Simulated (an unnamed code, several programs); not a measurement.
Zincblende PbTe, relaxed with r2SCAN in the unnamed code (plane waves, PAW): space group F-43m (No. 216), cubic; a = 7.283 Å in the conventional setting, 48.29 Å³ an atom. Around Pb lie 4 Te at 3.15 Å; around Te lie 4 Pb at 3.15 Å. The cell was then scaled with its shape and fractional coordinates held. Note: simulated data, non-magnetic, for a generated structure that need not be the stable one.

```csv
V (Å³/atom),E (meV/atom)
45.391,16.60
48.288,0.00
49.737,3.29
51.185,12.84
```

Q: Pass a cubic E = c₀ + c₁u + c₂u² + c₃u³, with u = V − 48.650 Å³, through these points.

A: c₀ = 0.17, c₁ = +1.101, c₂ = 1.689, c₃ = -0.0601 (meV and Å³).

Q: Where is the minimum, and what bulk modulus follows?

A: dE/du = 0 at u = -0.321, so V₀ = 48.33 Å³. B = V₀ d²E/dV² = 48.33 × (2c₂ + 6c₃u) = 48.33 × 3.493 = 169 meV/Å³, and 1 meV/Å³ is 0.16022 GPa: 27 GPa. A third-order Birch-Murnaghan fit to all five points gives 48.32 Å³ and 27 GPa.

Q: Predict the energy and the pressure at the withheld volume, 46.839 Å³.

A: With u = -1.811: E ≈ 4.07 meV and P = −dE/dV ≈ +0.90 GPa. The run gives 4.03 meV and, from its stress, +0.89 GPa.

Cost: 5 of the runs behind this (r2SCAN single point; inputs of 2 atoms) needed 3.3 to 3.5 s of wall time each (median 3.4 s), on 2 threads of Arm Neoverse V2. The hosts were shared with other jobs. The unnamed code was a development build.
